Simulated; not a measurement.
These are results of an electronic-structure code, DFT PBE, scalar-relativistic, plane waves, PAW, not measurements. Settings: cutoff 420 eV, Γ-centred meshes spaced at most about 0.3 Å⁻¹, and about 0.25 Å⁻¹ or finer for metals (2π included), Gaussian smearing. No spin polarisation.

Temperature and zero-point effects are left out.

Problem. Which of these relaxed structures of LiSc2 is the lowest in energy?
A.

Space group P6/mmm (No. 191). a = 5.235 Å, b = 5.235 Å, c = 2.915 Å, α = 90.00°, β = 90.00°, γ = 120.00°
```csv
atom,site,symmetry,x,y,z
Li,1b,6/mmm,0.0000,0.0000,0.5000
Sc,2c,-6m2,0.3333,0.6667,0.0000
```

B.

Space group P-3m1 (No. 164). a = 3.212 Å, b = 3.212 Å, c = 7.956 Å, α = 90.00°, β = 90.00°, γ = 120.00°
```csv
atom,site,symmetry,x,y,z
Li,1a,-3m.,0.0000,0.0000,0.0000
Sc,2d,3m.,0.3333,0.6667,0.6618
```

C.

Space group R-3m:H (No. 166). a = 3.249 Å, b = 3.249 Å, c = 23.306 Å, α = 90.00°, β = 90.00°, γ = 120.00°
| atom | site | symmetry | x | y | z |
| --- | --- | --- | --- | --- | --- |
| Li | 3a | -3m | 0.0000 | 0.0000 | 0.0000 |
| Sc | 6c | 3m | 0.0000 | 0.0000 | 0.7792 |

Solution. C. The next of these, B, lies 10 meV/atom higher. Counting all near atoms (those within 1.25 times the shortest distance at each site; a plus sign parts nearer from farther groups): C has Li 12, Sc 12; B has Li 12, Sc 12; A has Li 2+12, Sc 5+6. All come from invented guesses. The lowest form computed isn't among them: it has Li and Sc ordered on hcp sites, space group P6_3/mmc (No. 194), 23.7 Å³/atom and lies 5 meV/atom below the best shown. Even the lowest of the cells shown lies +0.13 eV/atom against the elements.

The k mesh leaves some 4 meV/atom of noise in the energy of each metallic cell. Cells relaxed within their symmetry can be saddle points. Some types were kept out of the candidates beforehand, so the set may lack a known form.
